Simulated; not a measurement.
**Nb₂O₅ at a changed volume — quadrupolar parameters**

The cell is a structure deposited in the COD, relaxed with PBE at fixed cell and then changed (volume scaled by 0.96, ions relaxed).

Space group C2/c (No. 15); a = 12.5580, b = 4.8140, c = 5.4849 Å, β = 105.05°.

```csv
site,Wyckoff,site symmetry,x,y,z
Nb,8f,1,0.6383,0.2594,0.2453
O5,8f,1,0.3953,0.9403,0.0434
O9,8f,1,0.7940,0.0769,0.3706
O13,4e,2,0.5000,0.4186,0.2500
```

One atom of each set is listed; the run and its k-mesh use a cell of 14 atoms with edges of 6.72, 6.72, 5.48 Å.

The numbers come from a DFT calculation (PBE, plane waves and PAW, scalar-relativistic, 420 eV cutoff, Γ-centred 5×5×5 k-points, Fermi–Dirac smearing 0.02 eV).

Conventions: |V_zz| ≥ |V_yy| ≥ |V_xx|, η = (V_xx − V_yy)/V_zz, C_Q = eQV_zz/h. ν_Q = 3|C_Q|/[2I(2I − 1)].

⁹³Nb: I = 9/2, Q = -320.0 mb; ¹⁷O: I = 5/2, Q = -25.58 mb. Quadrupole moments are those of Pyykkö's year-2017 table.

Problem. Give the quadrupolar parameters of the distinct sites.

Solution. 

```tsv
site	atoms	first shell	C_Q (MHz)	η	ν_Q (MHz)
Nb	4	6 O at 1.81–2.20 Å	-45.7	0.35	1.90
O5	4	2 Nb at 1.81–2.03 Å, angle 150°; also 1 Nb at 3.34 Å	-0.775	0.34	0.116
O9	4	3 Nb at 1.93–2.20 Å	1.91	0.29	0.287
O13	2	2 Nb at 1.90 Å, angle 133°	1.34	0.84	0.200
```

Without spin–orbit coupling (the program notes it for Nb) the gradients can shift by some per cent, and by up to a factor of two, as the program warns. At this changed cell the PBE pressure is 11 GPa.

The relaxation (6 steps) took 21 s of wall time (77 s of CPU time) and 0.89 GiB at its peak, on 4 threads of Intel Xeon Platinum 8488C (Sapphire Rapids) (x86_64; 16 cores open to the job, memory cap 8.0 GiB, no GPU), a shared host with a load of 0.3 a core.
